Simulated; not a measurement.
**YbI$_{2}$**

```xyz
3
Lattice="4.5008 0.0000 0.0000 -2.2504 3.8978 0.0000 0.0000 0.0000 7.8721" Properties=species:S:1:pos:R:3 pbc="T T T"
Yb    0.0000    0.0000    0.0000
I     0.0000    2.5986    1.7848
I     2.2504    1.2993    6.0873
```

Atoms are numbered in the order listed.

The structure comes from a relaxation in the same program, started in the CdI2 type, and has space group P-3m1. Whether it is a known phase or the ground state wasn't checked.

Where the f shell is localised, expect the real compound to differ from this run without U.

No spin–orbit coupling, which matters for the heavy atoms here.

Methods: DFT, PBE, all-electron LAPW, scalar-relativistic; DFT, PBE, PAW with the program's default frozen-core files, scalar-relativistic; DFT, PBE, all-electron PAW with datasets made for the crystal, scalar-relativistic.

For LAPW: a Γ-centred 9×9×5 k mesh, Fermi–Dirac smearing of 0.05 eV, basis error target 0.5 meV/atom, no spin polarisation. PAW takes a cutoff of 420 eV at this cell. The crystal-made all-electron datasets (AE datasets) take a cutoff of 280 eV at this cell. The runs share mesh, smearing and spin set-up. Values come from LAPW unless marked.

No spin–orbit coupling: at heavy atoms the gradients can be off by tens of per cent for that reason.

```yaml
Bader_charges_from_the_PAW_run: Yb1 +1.44, I2 -0.72 e
Löwdin_charges_with_0.09_e_of_the_cell_spilling_out_of_the_atomic_basis_so_their_sizes_and_signs_hang_on_that_basis: Yb1 0.10, I2 -0.01 e
Smallest_direct_gap_on_the_path: 0.99 eV
Pressure_at_this_cell: 0.02 GPa
Volume_per_atom: 46.03 Å³
```

(1) Field gradients Vzz (crystal-made datasets): what does the calculation give?

(2) Predict this quantity. Band gap.

## Answers

(1) Yb1 0.88 (η = 0.00), I2 -1.87 (η = 0.00) in 10²¹ V/m².

(2) 0.96 eV, indirect from Γ to M (0.5, 0, 0) (the direct gap is only 0.03 eV larger).

Cost: 3 timed runs behind this (inputs of 3 atoms) took 36 to 78 s of wall time each, on one thread (processor not recorded). Launch command: `dft run input.yaml --threads 1 --pin off --max-ram 3072MiB --backend cpu --events-out ev --progress --plain --runs-dir out`. The program was a development build.
